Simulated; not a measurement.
Input

```yaml
crystal:
  lattice:
    - [3.8147173936, 0.0, 0.0]
    - [-1.9073586968, 3.3036421712, 0.0]
    - [0.0, 0.0, 2.4052273608]
  atoms:
    - { symbol: Mn, position: [0.0, 0.0, 0.0], spin: 3.0 }
    - { symbol: Mn, position: [0.3333333333, 0.6666666667, 0.5], spin: 3.0 }
    - { symbol: Mn, position: [0.6666666667, 0.3333333333, 0.5], spin: 3.0 }
hamiltonian:
  xc: lda
  pseudopotentials:
    kind: paw
    paw:
      Mn: "pseudopotentials/Mn.paw"
basis:
  ecutwfc: 420
  fft_grid_basis: typed
kpoints:
  mp_grid: { grid: [13, 13, 17], shift: [0, 0, 0] }
magnetization:
  spin_polarized: true
scf:
  occupations: { method: fermi_dirac, width: 0.05 }
output:
  write_density: true
  write_potential: true
  elf: true
  volumetric_format: npy
```

Terminal output

```
Warning: the record states the generating functional pbe (its physics header spells it `PBE`), which answers neither for hamiltonian.xc's functional nor for the lda family's — results may be inconsistent (PPs are generated against a specific XC)
Engine: dft, aarch64-unknown-linux-gnu
Pseudopotentials: kind: paw
Pseudopotential: Mn, paw, valence charge 15, recommended cutoff 420 eV (normal) 
Functional definition: SPW92
  exchange = slater_x
  correlation = pw_c
Crystal: 3 atoms, lattice volume = 30.312 Å³
Basis set: ecut = 420 eV, 609 PW (Γ)
Bands: 33, of which v1, the nominal top of the filled ones, is band 23 counted from 1 (22 counted from 0)
Symmetry: 24 space group operations
Space group: P6/mmm (ITA 191), of the structure as read, at distance tolerance 3.1e-5 Å
Magnetic group: BNS 191.233 (UNI 1463), of the structure as read, at distance tolerance 3.1e-5 Å
k-points: 189 of 2873
Non-local potential: Mn, projectors of the file, l = 0: 3, l = 1: 2, l = 2: 3, l = 3: 1
PAW form: soft (Blöchl's): semilocal exchange-correlation on the pseudo side does not see the compensation charge
PAW frozen core: Mn, regenerated for the run's functional, and the local potential with it (the file was generated under x = pbe(κ = 0.804, μ = 0.2195149727645171), c = pbe(β = 0.06672455060314922))
PAW one-centre angular grid: Mn, 590 points (default); XC on 64 Gauss nodes
Initial density: superposition of atomic densities (chi_scale 0.1, normalization cell)
Starting moments: Σ|m| = 9 μB on 3 of 3 sites
Initial wavefunctions: pseudopotential atomic-orbital guess
Functional: x = slater, c = lda
SCF iter   1: F=—  HF=-11529.230212 eV  |F-HF|=—  |Δ(HF+E_count)|=         —  Δρ=4.11e-1 (↑4.11e-1 ↓2.22e-1)  dr2=9.84e0  dr2_m=2.70e1  M=0.455 μB ∫|m|=0.479 μB  β_m=0.30  ethr=3.10e-3  ⟨swp⟩=4.6  Hψ=40743  notcnv=0  defer=6
Mixer restart at iter 1: flushing history
SCF iter   2: F=—  HF=-11522.950798 eV  |F-HF|=—  |Δ(HF+E_count)|=    6.28e0  Δρ=2.53e-1 (↑2.53e-1 ↓1.85e-1)  dr2=1.52e0  dr2_m=1.32e1  M=0.496 μB ∫|m|=0.505 μB  β_m=0.58  ethr=3.10e-3  ⟨swp⟩=3.4  Hψ=26703  notcnv=0  defer=1277
SCF iter   3: F=—  HF=-11524.435839 eV  |F-HF|=—  |Δ(HF+E_count)|=    1.49e0  Δρ=9.80e-2 (↑9.80e-2 ↓2.71e-2)  dr2=2.56e0  dr2_m=5.79e-1  M=0.156 μB ∫|m|=0.158 μB  β_m=0.51  ethr=3.10e-3  ⟨swp⟩=3.4  Hψ=23391  notcnv=0  defer=1277
SCF iter   4: F=—  HF=-11523.815961 eV  |F-HF|=—  |Δ(HF+E_count)|=   6.20e-1  Δρ=2.74e-2 (↑2.44e-2 ↓2.74e-2)  dr2=7.03e-1  dr2_m=1.69e-2  M=0.059 μB ∫|m|=0.069 μB  β_m=0.38  ethr=3.10e-3  ⟨swp⟩=3.0  Hψ=27665  notcnv=0  defer=1268
SCF iter   5: F=—  HF=-11523.783085 eV  |F-HF|=—  |Δ(HF+E_count)|=   3.29e-2  Δρ=1.20e-2 (↑4.05e-3 ↓1.20e-2)  dr2=4.07e-2  dr2_m=5.84e-3  M=0.039 μB ∫|m|=0.044 μB  β_m=0.62  ethr=1.56e-3  ⟨swp⟩=2.4  Hψ=16870  notcnv=0  defer=1196
SCF iter   6: F=—  HF=-11523.876956 eV  |F-HF|=—  |Δ(HF+E_count)|=   9.39e-2  Δρ=4.83e-3 (↑4.83e-3 ↓2.64e-3)  dr2=1.03e-2  dr2_m=1.29e-3  M=-0.005 μB ∫|m|=0.012 μB  β_m=0.81  ethr=9.05e-5  ⟨swp⟩=3.0  Hψ=23080  notcnv=0  defer=1176
...
SCF converged after 14 iterations
Magnetization: 0.0000 μB (22.5000 up, 22.5000 down)
Absolute magnetization: 0.0000 μB (∫|ρ↑−ρ↓|, with the PAW one-centre terms)
Spin contamination: 0.0000 ħ² per cell (⟨S²⟩ above its minimum at these occupations)
Per-site moments (μB) at R_I (Å): [(2.689384080801138e-6, 0.9921562863300001), (-6.857394133325273e-7, 0.9085015970684446), (-6.857394133777682e-7, 0.9085015970684446)]
Free energy (F): -11523.878240 eV
Harris-Foulkes:  -11523.878240 eV  (|F-HF|=9.82e-11)
Internal energy: -11523.852911 eV  (E = F + TS)
E sigma→0 (E₀):  -11523.865576 eV
Entropy (-TS):   -0.025329 eV (-8.443 meV/atom)
Fermi energy:    21.367993 eV
--- Per-component energies (eV) ---
  E_band       = -414.056094
  E_kinetic    = 934.883318
  E_local      = -4533.608966  (includes V_loc(G=0)·N_el)
  E_nonlocal   = 723.314034
  E_hartree    = 1895.351120
  E_xc         = -348.519833
  E_vxc        = -448.710044  (∫ρ·V_xc dr)
  E_paw        = -3717.327951  (= ΣΔE_a)
  E_vpaw       = -880.636650  (= ΣTr[D̂ρ^β])
  E_aug_tail   = -0.000029  (compensation charges beyond the density's cutoff)
  E_ewald      = -6479.096462
  E_core_change = 1.151859  (= ΣΔE_core)
  E_smearing   = -0.025329  (= −TS)
  E_closure    = 0.000000  (closes the sum)
  Σ components = -11523.878240   (vs F -11523.878240, Δ=0.00e0)
--- Band table (eV; the first three rows and the last of 378) ---
  k-point 0 ↑: bands = ["-57.2127", "-56.8853", "-56.8652", "-26.5873", "-26.5873", "-26.1796", "-26.1796", "-26.0210", "-25.7825", "-25.7350", "-25.6326", "-25.6326", "12.9143", "17.0092", "19.0355", "19.0355", "19.0410", "19.0410", "19.5729", "20.1880", "20.7839", "20.7839", "21.2222", "21.2222", "21.3506", "21.3506", "23.5273", "23.5273", "30.7304", "30.7304", "30.7536", "30.7536", "33.7571"]
  k-point 1 ↑: bands = ["-57.2091", "-56.8829", "-56.8635", "-26.5848", "-26.5848", "-26.1736", "-26.1736", "-26.0390", "-25.8000", "-25.7558", "-25.6349", "-25.6349", "13.0195", "17.0863", "18.9460", "18.9460", "18.9723", "18.9723", "19.6928", "20.2670", "20.6826", "20.6826", "21.3513", "21.3513", "21.3924", "21.3924", "23.4977", "23.4977", "30.8163", "30.8163", "30.8569", "30.8569", "33.7540"]
  k-point 2 ↑: bands = ["-57.1988", "-56.8760", "-56.8589", "-26.5777", "-26.5777", "-26.1562", "-26.1562", "-26.0904", "-25.8499", "-25.8154", "-25.6417", "-25.6417", "13.3287", "17.3052", "18.6850", "18.6850", "18.7986", "18.7986", "20.0444", "20.5025", "20.5688", "20.5688", "21.3398", "21.3398", "21.6950", "21.6950", "23.4254", "23.4254", "31.0660", "31.0660", "31.1554", "31.1554", "33.7053"]
  k-point 188 ↓: bands = ["-56.9733", "-56.9454", "-56.8205", "-26.7625", "-26.4907", "-26.4503", "-26.2007", "-26.1860", "-26.0831", "-25.8887", "-25.8717", "-25.6553", "16.4122", "17.8375", "18.2104", "18.2303", "18.3446", "18.5269", "19.7794", "20.2358", "20.6091", "20.7228", "21.7971", "23.1283", "23.5255", "23.6470", "23.8097", "24.6178", "26.7631", "27.7414", "30.9962", "31.2144", "31.9864"]
```

The run behind this (3 atoms in its input) needed 29 s on 2 threads (processor not recorded). The program was a development build.
